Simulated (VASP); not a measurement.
# B16N17 in VASP: further runs

The runs below take B16N17 through single point, with PBE.

Program: VASP 6.6.1. These are calculated values, not measurements. Logs are shortened: lines on timing, memory, paths and dates and some standing lists are left out, and cuts for length are marked.

### 1 Starting point

The cell holds a slab with vacuum, 33 atoms: a = 10.040 Å, b = 10.040 Å, c = 11.000 Å, α = 90.00°, β = 90.00°, γ = 120.00°.

The cell was built by a generator and needn't be a form met in nature.

### 2 Single point, PBE, collinear spin, typed start

INCAR

```
SYSTEM = B16N17
PREC = Accurate
ENCUT = 520
EDIFF = 1E-6
ISMEAR = 0
SIGMA = 0.05
LREAL = Auto
LASPH = .True.
NELM = 150
ALGO = Normal
ISIF = 2
LWAVE = .False.
LCHARG = .False.
ISPIN = 2
MAGMOM = 0 0 0 0 0 0 0 0 0 0 0 0 0 0 0 0 0 0 0 0 0 0 0 0 0 0 0 0 0 0 0 0 0.48
LORBIT = 11
GGA = PE
NBANDS = 92
```

KPOINTS

```
regular mesh
0
Gamma
  1 1 1
  0 0 0
```

POSCAR

```
B16N17
1.0
   10.0400000000      0.0000000000      0.0000000000
   -5.0200000000      8.6948950000      0.0000000000
    0.0000000000      0.0000000000     11.0000000000
B N
16 17
Direct
   -0.0010375917     -0.0000303626      0.1133300000
    0.0031641611      0.2505888800      0.0875707273
    0.0037920726      0.5006433085      0.0876467273
    0.0017588587      0.7459952075      0.1085680909
    0.2519179896      0.0004142661      0.1020324545
    0.2507800744      0.2490667225      0.0957332727
    0.2538411774      0.5014231914      0.0975531818
    0.2527482234      0.7511906699      0.0991181818
    0.5026789205      0.0017022632      0.0832107273
    0.5022426557      0.2502908891      0.0809519091
    0.5001089119      0.4977618476      0.0799717273
    0.5019658908      0.7523078772      0.0863039091
    0.7507987317     -0.0000836123      0.0787770000
    0.7534810761      0.2510183274      0.0720313636
    0.7515322453      0.4991903870      0.0737054545
    0.7354921876      0.7403638572      0.1072319091
    0.1655798456      0.0812206473      0.1055241818
    0.1693518207      0.3339713706      0.0954740000
    0.1700152993      0.5844549014      0.0985770000
    0.1678056618      0.8333830368      0.1053896364
    0.4181247642      0.0839393690      0.0895030000
    0.4166640214      0.3313812300      0.0856238182
    0.4201097538      0.5844278741      0.0945452727
    0.4184631546      0.8353185404      0.0911300909
    0.6691850704      0.0849057982      0.0717950000
    0.6691058587      0.3329469764      0.0710501818
    0.6648867999      0.5777295758      0.0630019091
    0.6662532053      0.8359171675      0.0764804545
    0.9184282932      0.0825022039      0.0925008182
    0.9207459668      0.3342393439      0.0773446364
    0.9193647536      0.5830832920      0.0881192727
    0.9130890084      0.8259461443      0.1296858182
    0.7674741796      0.7166953712      0.2350636364
```

Potentials or basis: VASP PAW PBE potentials, release 64 (B, N).

Started as:

```sh
$ cat potpaw_PBE.64/B/POTCAR potpaw_PBE.64/N/POTCAR > POTCAR
$ mpirun -np 1 vasp_gam > vasp.out
```

OUTCAR:

```text
SYSTEM = B16N17
   PREC = Accurate
   ENCUT = 520
   EDIFF = 1E-6
   ISMEAR = 0
   LREAL = Auto
   LASPH = .True.
   NELM = 150
   ISIF = 2
   ISPIN = 2
   LORBIT = 11
   GGA = PE

 ion  position               nearest neighbor table
   1  0.999  1.000  0.113-  29 1.44  17 1.45  32 1.52
   2  0.003  0.251  0.088-  18 1.45  30 1.45  29 1.46
   3  0.004  0.501  0.088-  19 1.45  31 1.45  30 1.45
   4  0.002  0.746  0.109-  31 1.43  20 1.44  32 1.49
   5  0.252  0.000  0.102-  21 1.45  20 1.45  17 1.45
   6  0.251  0.249  0.096-  18 1.45  22 1.45  17 1.46
   7  0.254  0.501  0.098-  23 1.45  19 1.45  18 1.46
   8  0.253  0.751  0.099-  24 1.44  19 1.45  20 1.45
   9  0.503  0.002  0.083-  24 1.45  21 1.45  25 1.45
  10  0.502  0.250  0.081-  21 1.45  22 1.45  26 1.45
  11  0.500  0.498  0.080-  27 1.45  22 1.45  23 1.46
  12  0.502  0.752  0.086-  28 1.43  24 1.45  23 1.46
  13  0.751  1.000  0.079-  28 1.43  25 1.45  29 1.47
  14  0.753  0.251  0.072-  25 1.44  26 1.45  30 1.46
  15  0.752  0.499  0.074-  27 1.44  26 1.45  31 1.47
  16  0.735  0.740  0.107-  28 1.48  33 1.49  27 1.50  32 1.56
  17  0.166  0.081  0.106-   1 1.45   5 1.45   6 1.46
  18  0.169  0.334  0.095-   6 1.45   2 1.45   7 1.46
  19  0.170  0.584  0.099-   8 1.45   3 1.45   7 1.45
  20  0.168  0.833  0.105-   4 1.44   5 1.45   8 1.45
  21  0.418  0.084  0.090-  10 1.45   5 1.45   9 1.45
  22  0.417  0.331  0.086-   6 1.45  11 1.45  10 1.45
  23  0.420  0.584  0.095-   7 1.45  11 1.46  12 1.46
  24  0.418  0.835  0.091-   8 1.44  12 1.45   9 1.45
  25  0.669  0.085  0.072-  14 1.44  13 1.45   9 1.45
  26  0.669  0.333  0.071-  15 1.45  14 1.45  10 1.45
  27  0.665  0.578  0.063-  15 1.44  11 1.45  16 1.50
  28  0.666  0.836  0.076-  13 1.43  12 1.43  16 1.48
  29  0.918  0.083  0.093-   1 1.44   2 1.46  13 1.47
  30  0.921  0.334  0.077-   2 1.45   3 1.45  14 1.46
  31  0.919  0.583  0.088-   4 1.43   3 1.45  15 1.47
  32  0.913  0.826  0.130-   4 1.49   1 1.52  16 1.56  33 1.76
  33  0.767  0.717  0.235-  16 1.49  32 1.76

  LATTYP: Found a hexagonal cell.
 ALAT       =    10.0400000000
 C/A-ratio  =     1.0956175299

  Lattice vectors:

 A1 = (  10.0400000000,   0.0000000000,   0.0000000000)
 A2 = (  -5.0200000000,   8.6948950000,   0.0000000000)
 A3 = (   0.0000000000,   0.0000000000,  11.0000000000)

Analysis of symmetry for initial positions (statically):
=====================================================================
 Subroutine PRICEL returns:
 Original cell was already a primitive cell.

 Routine SETGRP: Setting up the symmetry group for a
 hexagonal supercell.

 Subroutine GETGRP returns: Found  1 space group operations
 (whereof  1 operations were pure point group operations)
 out of a pool of 24 trial point group operations.

[... 211 lines left out ...]
  ---------------------------------------------------
  free energy    TOTEN  =      -283.99217797 eV

  energy without entropy =     -283.99217797  energy(sigma->0) =     -283.99217797

 E-fermi :  -2.8762     XC(G=0):  -3.9289

 val. band max:       -3.1836580891   @ k =   0.0000   0.0000   0.0000
 cond. band min:      -1.5189567267   @ k =   0.0000   0.0000   0.0000
 fundamental gap:      1.6647013624
 Fermi energy:        -2.8762440861

 spin component 1

 k-point     1 :       0.0000    0.0000    0.0000
  band No.  band energies     occupation
      1     -21.5450      1.00000
      2     -20.7198      1.00000
      3     -20.0163      1.00000
      4     -20.0039      1.00000
      5     -19.9447      1.00000
      6     -19.8973      1.00000
[... 70 lines left out ...]
     77       2.2927      0.00000
     78       2.7358      0.00000
 Fermi energy:        -2.8762440861

 spin component 2

 k-point     1 :       0.0000    0.0000    0.0000
  band No.  band energies     occupation
      1     -21.3976      1.00000
      2     -20.6361      1.00000
      3     -20.0042      1.00000
      4     -19.9950      1.00000
      5     -19.9340      1.00000
      6     -19.8851      1.00000
[... 70 lines left out ...]
     77       2.3099      0.00000
     78       2.7535      0.00000
 [bands above 78 left out]

------------------------ aborting loop because EDIFF is reached ----------------------------------------

  FORCE on cell =-STRESS in cart. coord.  units (eV):
  Direction    XX          YY          ZZ          XY          YZ          ZX
  --------------------------------------------------------------------------------------
  -------------------------------------------------------------------------------------
  Total       -0.0377855     -0.7923090      0.0278911     -3.3778015      3.3428505      2.0391010
  in kB       -0.0630442     -1.3219481      0.0465356     -5.6357792      5.5774643      3.4021902
  external PRESSURE =      -0.4461523 kB  Pullay stress =       0.0000000 kB

 VOLUME and BASIS-vectors are now :
 -----------------------------------------------------------------------------
  energy-cutoff  :      520.00
  volume of cell :      960.26
      direct lattice vectors                 reciprocal lattice vectors
    10.040000000  0.000000000  0.000000000     0.099601594  0.057505007  0.000000000
    -5.020000000  8.694895000  0.000000000     0.000000000  0.115010014  0.000000000
     0.000000000  0.000000000 11.000000000     0.000000000  0.000000000  0.090909091

 POSITION                                       TOTAL-FORCE (eV/Angst)
 -----------------------------------------------------------------------------------
      5.00973      8.69463      1.24663        -0.028557      0.024148      0.159959
     -1.22619      2.17884      0.96328        -0.037393     -0.057374      0.066205
     -2.47516      4.35304      0.96411        -0.038146     -0.076206     -0.008054
     -3.72724      6.48635      1.19425         0.061142     -0.130571      0.051596
      2.52718      0.00360      1.12236        -0.030599     -0.066903      0.003124
      1.26752      2.16561      1.05307        -0.015554     -0.034751     -0.010594
[... 25 lines left out ...]
      5.02116      7.18152      1.42654         0.025948     -0.020640      0.290841
      4.10763      6.23159      2.58570         1.243088      2.118622      0.102998
 -----------------------------------------------------------------------------------
    total drift:                               -0.007040     -0.006928     -0.002943

  FREE ENERGIE OF THE ION-ELECTRON SYSTEM (eV)
  ---------------------------------------------------
  free  energy   TOTEN  =      -283.9921779684 eV

  energy  without entropy=     -283.9921779684  energy(sigma->0) =     -283.99217797

 total charge

# of ion       s       p       d       tot
------------------------------------------
    1        0.723   1.361   0.000   2.084
    2        0.735   1.410   0.000   2.145
    3        0.736   1.416   0.000   2.152
    4        0.737   1.400   0.000   2.137
    5        0.735   1.408   0.000   2.142
    6        0.736   1.413   0.000   2.149
[... 25 lines left out ...]
   32        1.217   2.644   0.000   3.861
   33        1.349   2.162   0.000   3.511
--------------------------------------------------
tot         32.655  69.250   0.000 101.905

 magnetization (x)

# of ion       s       p       d       tot
------------------------------------------
    1        0.003   0.006   0.000   0.009
    2        0.000   0.000   0.000   0.000
    3       -0.000   0.000   0.000   0.000
    4        0.001   0.003   0.000   0.004
    5        0.000   0.000   0.000   0.000
    6        0.000   0.000   0.000   0.000
[... 25 lines left out ...]
   32       -0.001  -0.013   0.000  -0.014
   33        0.015   0.567   0.000   0.582
--------------------------------------------------
tot          0.021   0.671   0.000   0.692
```

OSZICAR:

```text
N       E                     dE             d eps       ncg     rms          rms(c)
DAV:   1     0.130745332966E+04    0.13075E+04   -0.62204E+04   384   0.122E+03
DAV:   2    -0.111876687868E+03   -0.14193E+04   -0.13561E+04   524   0.299E+02
[... 19 lines left out ...]
DAV:  22    -0.283992144309E+03   -0.39031E-04   -0.25459E-06   336   0.373E-03    0.112E-03
DAV:  23    -0.283992163050E+03   -0.18741E-04   -0.10911E-06   288   0.255E-03    0.653E-04
DAV:  24    -0.283992172176E+03   -0.91259E-05   -0.65661E-07   280   0.190E-03    0.508E-04
DAV:  25    -0.283992175071E+03   -0.28951E-05   -0.23332E-07   280   0.136E-03    0.336E-04
DAV:  26    -0.283992177028E+03   -0.19568E-05   -0.12817E-07   272   0.946E-04    0.190E-04
DAV:  27    -0.283992177968E+03   -0.94077E-06   -0.59700E-08   256   0.644E-04
   1 F= -.28399218E+03 E0= -.28399218E+03  d E =-.542714E-18  mag=     1.0000
```

It took 14 min on 1 thread of Intel Xeon Platinum 8259CL at 2.50GHz (Skylake/Cascade Lake), shared host; peak memory 1.3 GiB.

What came out:

```
Free energy                                           : -283.9922 eV
Largest force                                         : 2.459 eV/Å
Band gap on the k mesh                                : 1.66 eV, direct
Net moment                                            : 1.00 μB per cell
Site moments                                          : B +0.01, +0.00, -0.00, -0.01; N -0.00, +0.00, +0.09, +0.01, -0.01, +0.58 μB
Valence electrons inside the program's atomic spheres : B 2.08, 2.15, 2.14, 2.16, 2.19; N 4.00, 4.01, 4.02, 3.99, 4.03, 3.86, 3.51
```

Forces on the atoms (eV/Å):
```
B   -0.029  0.024  0.160
B   -0.037 -0.057  0.066
B   -0.038 -0.076 -0.008
B    0.061 -0.131  0.052
B   -0.031 -0.067  0.003
B   -0.016 -0.035 -0.011
B   -0.021 -0.071 -0.079
B   -0.019 -0.089 -0.093
B   -0.042 -0.074 -0.005
B   -0.042 -0.052 -0.021
B    0.031 -0.006 -0.175
B   -0.044 -0.105 -0.093
B   -0.045 -0.104  0.128
B   -0.064 -0.059  0.094
B   -0.144 -0.003 -0.049
B   -0.147 -0.239 -0.042
N   -0.036 -0.059  0.030
N   -0.048 -0.069 -0.009
N   -0.046 -0.067 -0.069
N   -0.027 -0.065 -0.046
N   -0.040 -0.070 -0.004
N   -0.034 -0.061 -0.049
N   -0.049 -0.060 -0.149
N   -0.045 -0.064 -0.081
N   -0.043 -0.068  0.091
N   -0.048 -0.064  0.038
N   -0.049 -0.023 -0.322
N   -0.059 -0.082  0.040
N   -0.035 -0.073  0.144
N   -0.045 -0.071  0.067
N   -0.037 -0.058 -0.002
N    0.026 -0.021  0.291
N    1.243  2.119  0.103
```

As with any semilocal functional, this PBE gap is likely too small.

[end of part 1 of 2]
